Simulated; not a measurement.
# Sb started on a Si site next to a Si vacancy in α-quartz SiO2, 71 atoms, charge −2

All numbers come from an electronic-structure code (PAW, plane waves, no spin–orbit coupling) at the single k point (¼, ¼, ¼) without its symmetry partners. The atoms were relaxed with PBEsol in a fixed cell; other functionals are single points on those atoms unless said otherwise. The valence top and gap of the host come from its small cell on a dense mesh, with the band extrema sought between the mesh points, lined up by the mean potential, PBEsol gap 5.72 eV, HSE06 gap 7.67 eV, r²SCAN gap 6.49 eV. The charge correction uses an assumed dielectric constant of 4.5.

Relaxed structure:

```
Si Sb O
1.0
     9.90164    0.00000    0.00000
    -4.95082    8.57507    0.00000
     0.00000    0.00000   10.88588
Si Sb O
22 1 48
Direct
  0.24655 0.99543 0.16715
  0.23891 0.49208 0.17740
  0.25108 0.52052 0.65188
  0.72953 0.98626 0.16939
  0.76189 0.00678 0.66802
  0.76018 0.50393 0.15881
  0.73190 0.48524 0.65977
  0.00649 0.21034 0.34249
  0.02029 0.26301 0.82928
  0.97842 0.74084 0.33417
  0.01036 0.73586 0.80045
  0.51964 0.24874 0.32948
  0.47655 0.22236 0.82541
  0.45498 0.76699 0.35752
  0.51074 0.73717 0.82981
  0.28189 0.27626 0.00813
  0.24877 0.73729 0.99566
  0.21311 0.81329 0.54197
  0.74566 0.24291 0.99168
  0.77525 0.25750 0.49550
  0.78631 0.77181 0.98172
  0.72443 0.74817 0.49615
  0.26471 0.19933 0.53968
  0.21728 0.11713 0.08838
  0.25458 0.19717 0.71283
  0.18449 0.58488 0.08480
  0.23666 0.66858 0.60727
  0.70015 0.11343 0.09893
  0.70999 0.11558 0.59385
  0.75763 0.64396 0.08606
  0.69635 0.60667 0.58636
  0.39469 0.09599 0.25545
  0.33991 0.05038 0.79014
  0.33784 0.60267 0.28875
  0.40466 0.59146 0.74237
  0.86415 0.06274 0.27345
  0.91820 0.10626 0.74841
  0.90389 0.57930 0.25523
  0.85088 0.56780 0.77293
  0.44849 0.30808 0.43771
  0.43556 0.31644 0.93000
  0.36653 0.83951 0.43100
  0.41056 0.76918 0.93205
  0.93867 0.28321 0.44220
  0.89987 0.27891 0.91862
  0.83413 0.76370 0.38021
  0.93828 0.82254 0.89279
  0.10990 0.14494 0.40891
  0.13848 0.24856 0.92210
  0.06579 0.71602 0.44650
  0.11695 0.69982 0.89438
  0.65233 0.21363 0.38334
  0.60494 0.18936 0.89620
  0.56024 0.72500 0.44891
  0.63134 0.69578 0.89675
  0.09074 0.33960 0.23549
  0.10064 0.41338 0.74108
  0.08899 0.88489 0.24354
  0.09476 0.80685 0.67187
  0.59935 0.39457 0.23281
  0.57105 0.34317 0.71247
  0.57013 0.87107 0.24256
  0.61260 0.89668 0.75232
  0.33363 0.42680 0.09756
  0.26421 0.40761 0.54924
  0.28631 0.88856 0.07824
  0.27490 0.00638 0.51730
  0.79145 0.40462 0.05913
  0.80569 0.41542 0.56221
  0.79083 0.91402 0.06153
  0.80928 0.90946 0.57482
```

Chemical potentials μ are those of reference phases of the elements at zero temperature by the same functional (the usual solids, diamond for C, grey Sn, and the molecules H2, N2, O2, F2, Cl2, Br2 and S8).

| functional | E(defect) − E(host) − Σ nμ + q·E_VBM (eV) | monopole (eV) | alignment (eV) | formation energy at E_F = VBM (eV) | moment (μB) | wall time, shared host |
| --- | --- | --- | --- | --- | --- | --- |
| PBEsol | 22.23 | 1.86 | -0.63 | 23.46 | 1.0 | 53 s on NVIDIA GB300 (relaxation) |
| HSE06 | 25.92 | 1.86 | -0.62 | 27.16 | 1.0 | 37 s on NVIDIA GB300 |
| r²SCAN | 23.84 | 1.86 | -0.62 | 25.08 | 1.0 | 9.4 s on NVIDIA GB300 |

HSE06 one-electron levels near the gap (the ten most localised at most), from the host's valence top, not corrected for the charge's images:

| level (eV) | spin | filling | atoms sharing it | element of the atom with most weight |
| --- | --- | --- | --- | --- |
| -0.02 | down | 1.00 | 6.6 | O |
| 0.28 | down | 1.00 | 6.1 | O |
| 0.29 | up | 1.00 | 5.2 | O |
| 0.37 | up | 1.00 | 5.2 | O |
| 0.56 | down | 1.00 | 6.8 | O |
| 0.81 | down | 1.00 | 5.8 | O |
| 0.84 | up | 1.00 | 4.8 | O |
| 1.00 | down | 1.00 | 6.0 | O |
| 4.63 | down | 0.00 | 2.6 | O |
| 5.88 | up | 0.00 | 6.3 | Sb |

r²SCAN one-electron levels near the gap (the ten most localised at most), from the host's valence top, not corrected for the charge's images:

```tsv
level (eV)	spin	filling	atoms sharing it	element of the atom with most weight
0.27	down	1.00	6.1	O
0.38	up	1.00	5.8	O
0.39	down	1.00	6.2	O
0.47	down	1.00	6.4	O
0.69	down	1.00	4.7	O
0.85	up	1.00	6.1	O
0.95	down	1.00	5.7	O
3.21	down	0.00	2.6	O
4.61	up	0.00	6.2	Sb
4.74	down	0.00	6.5	Sb
```

All elements are taken at their own reference at once; growth conditions shift these energies, within the limits that competing phases set.

One k point and a cell of this size can leave errors of several tenths of an eV in such numbers.
